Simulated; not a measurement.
# Si3N4 (P-43m): reference runs

Aim: a first look at Si3N4 with PBE, on the cell as given and on a disturbed one.

Program: an electronic-structure code. These are calculated values, not measurements. Logs are shortened: lines on timing, memory, paths and dates and some standing lists are left out, and cuts for length are marked.

## Step 1: Starting point

The structure is cubic, space group P-43m (No. 215). The conventional cell has a = 4.131 Å, b = 4.131 Å, c = 4.131 Å, α = 90.00°, β = 90.00°, γ = 90.00°. Si (site symmetry -42m) has 4 N at 1.77 Å as nearest neighbours. N (site symmetry 3m) is surrounded by 3 Si at 1.77 Å.

The cell was built by a generator and needn't be a form met in nature.

## Step 2: Single point, PBE

input.yaml reads:

```yaml
crystal:
  lattice:
    - [4.13078, 0.0, 0.0]
    - [0.0, 4.13078, 0.0]
    - [0.0, 0.0, 4.13078]
  atoms:
    - { symbol: Si, position: [0.0, 0.0, 0.5] }
    - { symbol: Si, position: [0.5, 0.0, 0.0] }
    - { symbol: Si, position: [0.0, 0.5, 0.0] }
    - { symbol: "N", position: [0.23952, 0.23952, 0.76048] }
    - { symbol: "N", position: [0.76048, 0.76048, 0.76048] }
    - { symbol: "N", position: [0.23952, 0.76048, 0.23952] }
    - { symbol: "N", position: [0.76048, 0.23952, 0.23952] }
kpoints:
  mp_grid: { grid: [7, 7, 7] }
scf:
  occupations: { method: fermi_dirac, width: 0.05 }
hamiltonian:
  xc: pbe
  pseudopotentials: { kind: all_electron, lapw: { basis_error: 0.001 } }
output:
  forces: true
  stress: true
  eigenvalues: true
  populations: true
```

Potentials or basis: all-electron LAPW, scalar-relativistic.

Launch:

```console
$ dft run input.yaml --threads 4 --pin off --max-ram 12288MiB --backend cpu --events-out ev --progress --plain --runs-dir out
```

The program printed:

```text
Warning: RAYON_NUM_THREADS=4 ignored (pool sized by the plan → 4); use --threads N
Si: projections on atomic orbitals take those of the free atom 1s2 2s2 2p6 3s2 3p2, of charge +0.00 (hamiltonian.pseudopotentials.projection_atoms)
N: projections on atomic orbitals take those of the free atom 1s2 2s2 2p3, of charge +0.00 (hamiltonian.pseudopotentials.projection_atoms)
LAPW: plane waves up to 10.673 Å⁻¹, error target 1.0e-3 eV per atom; small_component_spin mean_spin; N in spheres of 0.844 Å, 7 of its electrons in bands, Dirac shells []; Si in spheres of 0.921 Å, 12 of its electrons in bands, Dirac shells [] (how accurate: hamiltonian.pseudopotentials.lapw.basis_error, Limitations)
Engine: dft, x86_64-unknown-linux-gnu
Pseudopotentials: kind: all_electron
Pseudopotential: Si, LAPW, valence charge 12, lapw/all_electron/scalar/gaussian/Si, Koelling and Harmon's equation, gaussian nucleus
Pseudopotential: N, LAPW, valence charge 7, lapw/all_electron/scalar/gaussian/N, Koelling and Harmon's equation, gaussian nucleus
Functional definition: PBE
  parameter kappa = 0.804
  parameter beta = 0.06672455060314922
  exchange = pbe_x(kappa = kappa, mu = beta*pi^2/3)
  correlation = pbe_c(beta = beta)
Crystal: 7 atoms, lattice volume = 70.485 Å³
Basis set: ecut = 434.0010180995547 eV, 1419 PW (Γ), exchange–correlation at level 2
Bands: 39, of which v1, the nominal top of the filled ones, is band 32 counted from 1 (31 counted from 0)
Symmetry: 24 space group operations
Space group: P-43m (ITA 215), of the structure as read, at distance tolerance 4.1e-5 Å
k-points: 20 of 343 (time reversal used)
Non-local potential: Si, projectors of the file, none
Non-local potential: N, projectors of the file, none
Initial density: superposition of atomic densities (chi_scale 0.1, normalization cell, long waves kept (reshape's long-wave potential 0.05 eV rms))
Initial wavefunctions: plane waves of lowest kinetic energy (no species holds an atomic orbital)
Functional: x = pbe(κ = 0.804, μ = 0.2195149727645171), c = pbe(β = 0.06672455060314922)
iter 1 solved again at ethr=2.98e-2 eV; its pass at ethr=1.00e-1 eV (dr2=1.91e1 eV) is discarded
SCF iter   1: F=—  HF=-29650.831164 eV  |F-HF|=—  |Δ(HF+E_count)|=         —  Δρ=1.59e-1  dr2=1.91e1  ethr=2.98e-2  ⟨swp⟩=2.0  Hψ=5393  notcnv=0
preconditioner: auto → Resta (q_TF=auto, 2.685 Å⁻¹)  ε∞=3.7  [insulator: Δε(μ)=5.328 eV  Ē_g=15.205 eV  σ=0.050 eV  W_gap=1.00  n_scr=26 (ndim 8)  ℏωp=25.0 eV  f_vac=0.001  D(μ)=0.00/eV (n_scr^D=0)  ε∞_Penn≈3.7]
iter 2 solved again at ethr=1.65e-3 eV; its pass at ethr=2.98e-2 eV (dr2=1.05e0 eV) is discarded
SCF iter   2: F=—  HF=-29643.204023 eV  |F-HF|=—  |Δ(HF+E_count)|=    7.63e0  Δρ=4.21e-2  dr2=1.05e0  ethr=1.65e-3  ⟨swp⟩=2.0  Hψ=4106  notcnv=0
SCF iter   3: F=—  HF=-29643.118328 eV  |F-HF|=—  |Δ(HF+E_count)|=         —  Δρ=2.73e-2  dr2=5.13e-1  ethr=1.64e-3  ⟨swp⟩=2.0  Hψ=2144  notcnv=0
the basis was enlarged: its passes take 992.9 KiB over the memory plan, 4 of 4 planned eigensolver slots
SCF iter   4: F=—  HF=-29643.086989 eV  |F-HF|=—  |Δ(HF+E_count)|=   3.13e-2  Δρ=2.93e-3  dr2=3.99e-3  ethr=8.01e-4  ⟨swp⟩=3.0  Hψ=2347  notcnv=0
SCF iter   5: F=—  HF=-29643.089461 eV  |F-HF|=—  |Δ(HF+E_count)|=   2.47e-3  Δρ=5.83e-4  dr2=1.87e-4  ethr=6.24e-6  ⟨swp⟩=3.0  Hψ=2256  notcnv=0
SCF iter   6: F=—  HF=-29643.089703 eV  |F-HF|=—  |Δ(HF+E_count)|=   2.41e-4  Δρ=1.94e-4  dr2=2.72e-5  ethr=2.92e-7  ⟨swp⟩=3.0  Hψ=2269  notcnv=0
SCF iter   7: F=—  HF=-29643.089709 eV  |F-HF|=—  |Δ(HF+E_count)|=   6.42e-6  Δρ=4.28e-5  dr2=8.43e-7  ethr=4.24e-8  ⟨swp⟩=3.0  Hψ=2266  notcnv=0
SCF iter   8: F=-29643.089709 eV  HF=-29643.089709 eV  |F-HF|=5.16e-8  |Δ(HF+E_count)|=   1.46e-7  Δρ=9.05e-6  dr2=5.14e-8  ethr=1.32e-9  ⟨swp⟩=3.0  Hψ=2324  notcnv=0
SCF 1 converged in 8 iterations: F = -29643.089709 eV  dr2 = 5.14e-8
SCF converged after 8 iterations
Free energy (F): -29643.089709 eV
Harris-Foulkes:  -29643.089709 eV  (|F-HF|=5.16e-8)
Internal energy: -29643.089709 eV  (E = F + TS)
E sigma→0 (E₀):  -29643.089709 eV
Fermi energy:    10.918662 eV
--- Per-component energies (eV) ---
  E_band       = -5024.562792
  E_kinetic    = 29692.979675
  E_xc         = -2463.443342
  E_electrostatic = -56872.626043  (all electrons and nuclei)
  E_smearing   = -0.000000  (= −TS)
  E_closure    = 0.000000  (closes the sum)
  E_atoms      = -29587.540709  (free atoms, spherical and without spin; not in F)
  Σ components = -29643.089709   (vs F -29643.089709, Δ=0.00e0)
  Basis errors (estimates in eV, not in F): energy 5.2e-4 per atom: plane waves 4.8e-4 (3.0e-4 summed), levels above the bands 2.6e-71, relativity 5.3e-8, radial functions 3.9e-5, core shells 3.3e-12; eigenvalues (radial functions only) 2.7e-6; not estimated: angular momenta, meshes, grids; target (lapw.basis_error) 1.0e-3; muffin-tin radii N 0.844 Å, Si 0.921 Å
--- Forces (eV/Å), atoms counted from 1 ---
  atom   1  Si    -0.00000000    -0.00000000     0.00000000
  atom   2  Si    -0.00000000    -0.00000000     0.00000000
  atom   3  Si    -0.00000000     0.00000000    -0.00000000
  atom   4  N      0.00331147     0.00331147    -0.00331147
  atom   5  N     -0.00331147    -0.00331147    -0.00331147
  atom   6  N      0.00331147    -0.00331147     0.00331147
  atom   7  N     -0.00331147     0.00331147     0.00331147
  max |Σ_I F_I| component: 3.99e-17 eV/Å
--- Stress (GPa, compression-positive) ---
        0.038976       0.000000       0.000000
        0.000000       0.038976      -0.000000
        0.000000      -0.000000       0.038976
  P = ⅓ Tr σ = 0.0390 GPa (0.390 kbar)
--- Band table (eV; the first three rows and the last of 20) ---
  k-point 0: bands = ["-365.1997", "-365.1997", "-365.1997", "-365.1997", "-124.1533", "-124.1529", "-124.1529", "-80.2200", "-80.2200", "-80.2200", "-80.2197", "-80.2197", "-80.2197", "-80.1775", "-80.1775", "-80.1775", "-8.4713", "-4.6020", "-4.6020", "-4.6020", "0.8871", "0.8871", "5.0117", "5.0117", "5.0117", "5.0316", "6.1727", "6.1727", "6.1727", "9.3101", "9.3101", "9.3101", "12.2347", "12.2347", "12.2347", "13.7023", "16.3209", "16.3209", "19.7169"]
  k-point 1: bands = ["-365.1997", "-365.1997", "-365.1997", "-365.1997", "-124.1532", "-124.1529", "-124.1529", "-80.2200", "-80.2200", "-80.2200", "-80.2197", "-80.2197", "-80.2197", "-80.1775", "-80.1775", "-80.1775", "-8.3580", "-4.9023", "-4.5850", "-4.5850", "0.9819", "1.2185", "4.7886", "4.8838", "4.8838", "5.1258", "5.9392", "6.1232", "6.1232", "8.9593", "9.2706", "9.2706", "12.4169", "12.6872", "12.6872", "14.1799", "16.5794", "16.7711", "19.9715"]
  k-point 2: bands = ["-365.1997", "-365.1997", "-365.1997", "-365.1997", "-124.1532", "-124.1529", "-124.1529", "-80.2200", "-80.2200", "-80.2200", "-80.2197", "-80.2197", "-80.2197", "-80.1775", "-80.1775", "-80.1775", "-8.0371", "-5.5847", "-4.5461", "-4.5461", "1.2321", "2.0176", "4.2707", "4.5736", "4.5736", "4.9669", "5.7562", "6.1083", "6.1083", "8.1877", "9.1301", "9.1301", "13.0955", "13.8353", "13.8353", "15.0440", "17.2407", "17.9554", "19.6099"]
  k-point 19: bands = ["-365.1997", "-365.1997", "-365.1997", "-365.1997", "-124.1530", "-124.1530", "-124.1530", "-80.2208", "-80.2208", "-80.2208", "-80.2188", "-80.2188", "-80.2188", "-80.1795", "-80.1765", "-80.1765", "-6.0843", "-5.6738", "-5.6738", "-5.3547", "0.6660", "0.6660", "0.8238", "4.2384", "6.3740", "6.3740", "6.6588", "6.7403", "6.7403", "9.2739", "9.4924", "9.4924", "15.2332", "15.5138", "15.5138", "17.5644", "17.5644", "18.1957", "19.0522"]
--- Löwdin populations: 7 sites ---
  site symbol       q [e]
     0     Si     12.6058
     1     Si     12.6058
     2     Si     12.6058
     3      N      7.9307
     4      N      7.9307
     5      N      7.9307
     6      N      7.9307
  spilling = 0.006571 (of n_electrons = 70.000000)
```

Run time: 15 s. Hardware: 4 threads of AMD EPYC 7R13 (Zen 3), shared host; peak memory 0.54 GiB.

What came out:

```
Free energy            : -29643.0897 eV
Pressure               : 0.0 GPa
Largest force          : 0.006 eV/Å
Band gap on the k mesh : 2.74 eV, indirect (least direct gap 2.92 eV)
Loewdin charges        : Si +1.39; N -0.93 e
```

Forces in eV/Å, atoms in the order of the input:
```
Si   0.000  0.000  0.000
Si   0.000  0.000  0.000
Si   0.000  0.000  0.000
N    0.003  0.003 -0.003
N   -0.003 -0.003 -0.003
N    0.003 -0.003  0.003
N   -0.003  0.003  0.003
```

Caveat: the atomic charges don't sum to the cell's charge; an odd mesh through Γ misses points on the zone boundary, where band edges often lie.

## Step 3: Single point, PBE (atoms moved at random, drawn with an rms of 0.05 Å)

input.yaml reads:

```yaml
crystal:
  lattice:
    - [4.13078, 0.0, 0.0]
    - [0.0, 4.13078, 0.0]
    - [0.0, 0.0, 4.13078]
  atoms:
    - { symbol: Si, position: [-0.009503, -0.009523, 0.498615] }
    - { symbol: Si, position: [0.502896, 0.000757, 0.007839] }
    - { symbol: Si, position: [0.012974, 0.49923, -0.0091] }
    - { symbol: "N", position: [0.240894, 0.246027, 0.766547] }
    - { symbol: "N", position: [0.764281, 0.765967, 0.760087] }
    - { symbol: "N", position: [0.228014, 0.763417, 0.231381] }
    - { symbol: "N", position: [0.754664, 0.239135, 0.229817] }
kpoints:
  mp_grid: { grid: [7, 7, 7] }
scf:
  occupations: { method: fermi_dirac, width: 0.05 }
hamiltonian:
  xc: pbe
  pseudopotentials: { kind: all_electron, lapw: { basis_error: 0.001 } }
output:
  forces: true
  stress: true
  eigenvalues: true
  populations: true
```

Potentials or basis: all-electron LAPW, scalar-relativistic.

Launch:

```console
$ dft run input.yaml --threads 4 --pin off --max-ram 12288MiB --backend cpu --events-out ev --progress --plain --runs-dir out
```

The program printed:

```text
Warning: RAYON_NUM_THREADS=4 ignored (pool sized by the plan → 4); use --threads N
Si: projections on atomic orbitals take those of the free atom 1s2 2s2 2p6 3s2 3p2, of charge +0.00 (hamiltonian.pseudopotentials.projection_atoms)
N: projections on atomic orbitals take those of the free atom 1s2 2s2 2p3, of charge +0.00 (hamiltonian.pseudopotentials.projection_atoms)
LAPW: plane waves up to 11.224 Å⁻¹, error target 1.0e-3 eV per atom; small_component_spin mean_spin; N in spheres of 0.800 Å, 7 of its electrons in bands, Dirac shells []; Si in spheres of 0.885 Å, 12 of its electrons in bands, Dirac shells [] (how accurate: hamiltonian.pseudopotentials.lapw.basis_error, Limitations)
Engine: dft, x86_64-unknown-linux-gnu
Pseudopotentials: kind: all_electron
Pseudopotential: Si, LAPW, valence charge 12, lapw/all_electron/scalar/gaussian/Si, Koelling and Harmon's equation, gaussian nucleus
Pseudopotential: N, LAPW, valence charge 7, lapw/all_electron/scalar/gaussian/N, Koelling and Harmon's equation, gaussian nucleus
Functional definition: PBE
  parameter kappa = 0.804
  parameter beta = 0.06672455060314922
  exchange = pbe_x(kappa = kappa, mu = beta*pi^2/3)
  correlation = pbe_c(beta = beta)
Crystal: 7 atoms, lattice volume = 70.485 Å³
Basis set: ecut = 479.9480669317781 eV, 1743 PW (Γ), exchange–correlation at level 2
Bands: 39, of which v1, the nominal top of the filled ones, is band 32 counted from 1 (31 counted from 0)
Symmetry: 1 space group operations
Space group: P1 (ITA 1), of the structure as read, at distance tolerance 4.1e-5 Å
k-points: 172 of 343 (time reversal used)
Non-local potential: Si, projectors of the file, none
Non-local potential: N, projectors of the file, none
Initial density: superposition of atomic densities (chi_scale 0.1, normalization cell, long waves kept (reshape's long-wave potential 0.04 eV rms))
Initial wavefunctions: plane waves of lowest kinetic energy (no species holds an atomic orbital)
Functional: x = pbe(κ = 0.804, μ = 0.2195149727645171), c = pbe(β = 0.06672455060314922)
iter 1 solved again at ethr=3.24e-2 eV; its pass at ethr=1.00e-1 eV (dr2=2.08e1 eV) is discarded
SCF iter   1: F=—  HF=-29650.855969 eV  |F-HF|=—  |Δ(HF+E_count)|=         —  Δρ=1.66e-1  dr2=2.08e1  ethr=3.24e-2  ⟨swp⟩=2.0  Hψ=48395  notcnv=0
preconditioner: auto → Resta (q_TF=auto, 2.685 Å⁻¹)  ε∞=3.7  [insulator: Δε(μ)=5.251 eV  Ē_g=15.285 eV  σ=0.050 eV  W_gap=1.00  n_scr=26 (ndim 8)  ℏωp=25.0 eV  f_vac=0.002  D(μ)=0.00/eV (n_scr^D=0)  ε∞_Penn≈3.7]
iter 2 solved again at ethr=1.81e-3 eV; its pass at ethr=3.24e-2 eV (dr2=1.16e0 eV) is discarded
SCF iter   2: F=—  HF=-29642.993002 eV  |F-HF|=—  |Δ(HF+E_count)|=    7.86e0  Δρ=4.44e-2  dr2=1.15e0  ethr=1.81e-3  ⟨swp⟩=2.0  Hψ=35041  notcnv=0
SCF iter   3: F=—  HF=-29642.878479 eV  |F-HF|=—  |Δ(HF+E_count)|=         —  Δρ=2.71e-2  dr2=4.83e-1  ethr=1.80e-3  ⟨swp⟩=2.0  Hψ=18180  notcnv=0
the basis was enlarged: its passes take 1.2 MiB over the memory plan, 4 of 4 planned eigensolver slots
SCF iter   4: F=—  HF=-29642.846056 eV  |F-HF|=—  |Δ(HF+E_count)|=   3.24e-2  Δρ=3.10e-3  dr2=4.75e-3  ethr=7.55e-4  ⟨swp⟩=3.0  Hψ=20055  notcnv=0
SCF iter   5: F=—  HF=-29642.848932 eV  |F-HF|=—  |Δ(HF+E_count)|=   2.88e-3  Δρ=1.43e-3  dr2=1.44e-3  ethr=7.43e-6  ⟨swp⟩=3.0  Hψ=20142  notcnv=0
SCF iter   6: F=—  HF=-29642.848720 eV  |F-HF|=—  |Δ(HF+E_count)|=   2.13e-4  Δρ=4.34e-4  dr2=1.16e-4  ethr=2.26e-6  ⟨swp⟩=3.0  Hψ=19065  notcnv=0
SCF iter   7: F=—  HF=-29642.848866 eV  |F-HF|=—  |Δ(HF+E_count)|=   1.47e-4  Δρ=1.18e-4  dr2=8.77e-6  ethr=1.81e-7  ⟨swp⟩=3.0  Hψ=19359  notcnv=0
SCF iter   8: F=—  HF=-29642.848870 eV  |F-HF|=—  |Δ(HF+E_count)|=   3.02e-6  Δρ=2.93e-5  dr2=3.79e-7  ethr=1.37e-8  ⟨swp⟩=3.0  Hψ=19320  notcnv=0
SCF iter   9: F=-29642.848870 eV  HF=-29642.848870 eV  |F-HF|=2.17e-8  |Δ(HF+E_count)|=   4.74e-7  Δρ=1.09e-5  dr2=8.32e-8  ethr=5.92e-10  ⟨swp⟩=3.0  Hψ=19425  notcnv=0
SCF 1 converged in 9 iterations: F = -29642.848870 eV  dr2 = 8.32e-8
SCF converged after 9 iterations
Free energy (F): -29642.848870 eV
Harris-Foulkes:  -29642.848870 eV  (|F-HF|=2.17e-8)
Internal energy: -29642.848870 eV  (E = F + TS)
E sigma→0 (E₀):  -29642.848870 eV
Fermi energy:    10.925087 eV
--- Per-component energies (eV) ---
  E_band       = -5025.113683
  E_kinetic    = 29696.578192
  E_xc         = -2464.225552
  E_electrostatic = -56875.201510  (all electrons and nuclei)
  E_smearing   = -0.000000  (= −TS)
  E_closure    = 0.000000  (closes the sum)
  E_atoms      = -29587.540709  (free atoms, spherical and without spin; not in F)
  Σ components = -29642.848870   (vs F -29642.848870, Δ=0.00e0)
  Basis errors (estimates in eV, not in F): energy 5.1e-4 per atom: plane waves 4.7e-4 (3.0e-4 summed), levels above the bands 5.7e-72, relativity 3.1e-8, radial functions 3.6e-5, core shells 1.3e-11; eigenvalues (radial functions only) 1.8e-6; not estimated: angular momenta, meshes, grids; target (lapw.basis_error) 1.0e-3; muffin-tin radii N 0.800 Å, Si 0.885 Å
--- Forces (eV/Å), atoms counted from 1 ---
  atom   1  Si     0.65928127     1.71116728    -0.24033326
  atom   2  Si    -0.69263408    -0.02270481    -1.10599138
  atom   3  Si    -1.80693451     0.03654513     0.59380840
  atom   4  N      0.44476628    -1.48625847    -1.37787720
  atom   5  N     -0.60432145    -0.79776980     0.38581498
  atom   6  N      0.90948621     0.09388709     0.65226442
  atom   7  N      1.09029196     0.46511962     1.09229233
  max |Σ_I F_I| component: 6.43e-5 eV/Å
--- Stress (GPa, compression-positive) ---
        2.697689       0.611751      -1.372246
        0.611751       2.714953       2.883236
       -1.372246       2.883236       3.512178
  P = ⅓ Tr σ = 2.9749 GPa (29.749 kbar)
--- Band table (eV; the first three rows and the last of 172) ---
  k-point 0: bands = ["-365.2163", "-365.1733", "-365.1317", "-365.1233", "-124.2533", "-124.1158", "-124.0429", "-80.3267", "-80.3227", "-80.2698", "-80.1912", "-80.1774", "-80.1344", "-80.1165", "-80.1080", "-80.0573", "-8.5413", "-4.7708", "-4.6522", "-4.5300", "0.8144", "0.8785", "4.8504", "4.9498", "5.0097", "5.1088", "5.9183", "6.0342", "6.2656", "9.2342", "9.2950", "9.3272", "12.1841", "12.2545", "12.4861", "13.7074", "16.2264", "16.4580", "19.8542"]
  k-point 1: bands = ["-365.2163", "-365.1733", "-365.1317", "-365.1233", "-124.2533", "-124.1158", "-124.0429", "-80.3267", "-80.3226", "-80.2697", "-80.1911", "-80.1774", "-80.1344", "-80.1165", "-80.1080", "-80.0573", "-8.4309", "-4.9764", "-4.6498", "-4.5868", "0.9025", "1.2040", "4.6824", "4.8161", "4.9030", "5.1170", "5.8053", "5.9902", "6.1355", "8.9271", "9.2592", "9.2749", "12.4227", "12.6999", "12.8220", "14.2029", "16.4791", "16.9033", "20.0506"]
  k-point 2: bands = ["-365.2163", "-365.1733", "-365.1317", "-365.1233", "-124.2533", "-124.1158", "-124.0429", "-80.3267", "-80.3226", "-80.2697", "-80.1912", "-80.1774", "-80.1344", "-80.1165", "-80.1080", "-80.0573", "-8.1210", "-5.6148", "-4.6214", "-4.5651", "1.1382", "1.9835", "4.1962", "4.5040", "4.5887", "4.9125", "5.7597", "5.9897", "6.0443", "8.1857", "9.1309", "9.1539", "13.0928", "13.8312", "13.9124", "15.0719", "17.1202", "18.0771", "19.4850"]
  k-point 171: bands = ["-365.2163", "-365.1733", "-365.1317", "-365.1233", "-124.2533", "-124.1158", "-124.0429", "-80.3267", "-80.3226", "-80.2697", "-80.1912", "-80.1774", "-80.1344", "-80.1165", "-80.1080", "-80.0573", "-7.4874", "-6.1891", "-4.8629", "-4.6867", "1.5034", "2.4442", "3.2113", "3.5446", "4.7511", "5.1930", "5.7008", "6.1625", "6.3424", "7.8403", "8.9270", "9.1444", "14.5764", "15.1119", "15.2991", "15.9281", "18.1853", "18.6108", "18.9864"]
--- Löwdin populations: 7 sites ---
  site symbol       q [e]
     0     Si     12.6046
     1     Si     12.5909
     2     Si     12.5849
     3      N      7.9351
     4      N      7.9416
     5      N      7.9439
     6      N      7.9375
  spilling = 0.006593 (of n_electrons = 70.000000)
```

Wall time 2.2 min (4 threads of AMD EPYC 7R13 (Zen 3), shared host); peak memory 1.6 GiB.

What came out:

```
Free energy            : -29642.8489 eV
Pressure               : 3.0 GPa
Largest force          : 2.075 eV/Å
Band gap on the k mesh : 2.62 eV, indirect (least direct gap 2.86 eV)
Loewdin charges        : Si +1.40, +1.41, +1.42; N -0.94 e
```

Forces on the atoms (eV/Å):
```
Si   0.659  1.711 -0.240
Si  -0.693 -0.023 -1.106
Si  -1.807  0.037  0.594
N    0.445 -1.486 -1.378
N   -0.604 -0.798  0.386
N    0.909  0.094  0.652
N    1.090  0.465  1.092
```

Stress tensor (GPa, compression positive):
```
 2.70  0.61 -1.37
 0.61  2.71  2.88
-1.37  2.88  3.51
```

Caveat: the atomic charges don't sum to the cell's charge; an odd mesh through Γ misses points on the zone boundary, where band edges often lie.
